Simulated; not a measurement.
## Notes on NiSb

```xyz
4
Lattice="5.4206 2.7103 2.7103 2.7103 5.4206 2.7103 2.7103 2.7103 5.4206" Properties=species:S:1:pos:R:3 pbc="T T T"
Ni    0.0000    0.0000    0.0000
Ni    5.4206    5.4206    5.4206
Sb    2.7103    2.7103    2.7103
Sb    8.1309    8.1309    8.1309
```

The numbers come from plane-wave PAW DFT: PBE, collinear spin, 420 eV, 6×6×6 Γ-centred k points, fermi-dirac occupations (width 0.1 eV). Nothing was relaxed.

The state carries no moments; the state need not be the lowest.

**Question.** Give the Bader charges.

**Answer.** Bader charges in e: Ni -0.15, Sb +0.15. In the mean Sb gives up most and Ni takes most, against the order of Pauling's electronegativities.

**Question.** What does the stress say?

**Answer.** The pressure is -7.1 GPa (compression positive), so with the atoms held at these fractions the cell would first shrink.

**Question.** Is there a gap?

**Answer.** It is a metal, with about 3 states/eV a cell as the mean within 0.25 eV of the Fermi level, mostly Ni d (50 %) and Sb p (38 %).

**Question.** What do density and ELF say about some of the short contacts?

**Answer.** Ni–Sb at 2.71 Å: least valence density 0.31 e/Å³ and ELF 0.35 there. Both are smooth PAW fields, read partly inside the augmentation spheres.

**Question.** What is the formation energy?

**Answer.** 0.05 eV an atom against the elements' usual phases (free molecules for gases, crystals otherwise, with no correction for O₂ or N₂), so at this geometry it isn't bound against them. Relaxing would lower it.

Origin: a known structure type with other elements, at an estimated volume, so it need not be a known compound. Caveats: the k mesh is coarse if the cell is a metal.

Cost: the run behind this (4 atoms in its input) took 62 s of wall time on one thread (processor not recorded). The program was a development build.
